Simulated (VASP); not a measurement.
Runs of VASP 6.6.1 on HfS2. The cell holds a slab with vacuum, 3 atoms: a = 3.618 Å, b = 3.618 Å, c = 32.000 Å, α = 90.00°, β = 90.00°, γ = 120.00°. The cell was built by a generator and needn't be a form met in nature.

```tsv
cell	k mesh	smearing	gap on the mesh (eV)	largest force (eV/Å)
P-3m1, 120.95 Å³/atom	9 × 9 × 1	gaussian 0.02 eV	1.25	0.07
P-3m1, 132.24 Å³/atom	6 × 6 × 1	gaussian 0.1 eV	1.11	2.17
P-3m1, 121.21 Å³/atom	9 × 9 × 1	gaussian 0.02 eV	1.26	(a)
P-3m1, 121.21 Å³/atom	6 × 6 × 1	gaussian 0.1 eV	(b)	0.07
```

Alike in all rows: task single point; level PBE+D3(BJ); potentials or basis VASP PAW PBE potentials, release 64 (Hf_pv, S); no spin polarisation; cutoff (eV) 520.

Problem. Estimate the missing entries.

Solution. (a) 0.06; (b) 1.24.

Caveats: spin-orbit coupling is left out, which moves the levels of the heavy elements.

A k mesh can miss the band edges, and the runs leave out spin-orbit coupling on Hf.

Cost: 4 timed runs behind this (PBE+D3(BJ) single point; inputs of 3 atoms) took 81 s to 2 min of wall time each, on one MPI rank of Intel Xeon Platinum 8488C (Sapphire Rapids). Launch command: `mpirun -np 1 vasp_std > vasp.out`. The hosts were shared with other jobs, which can slow a run.
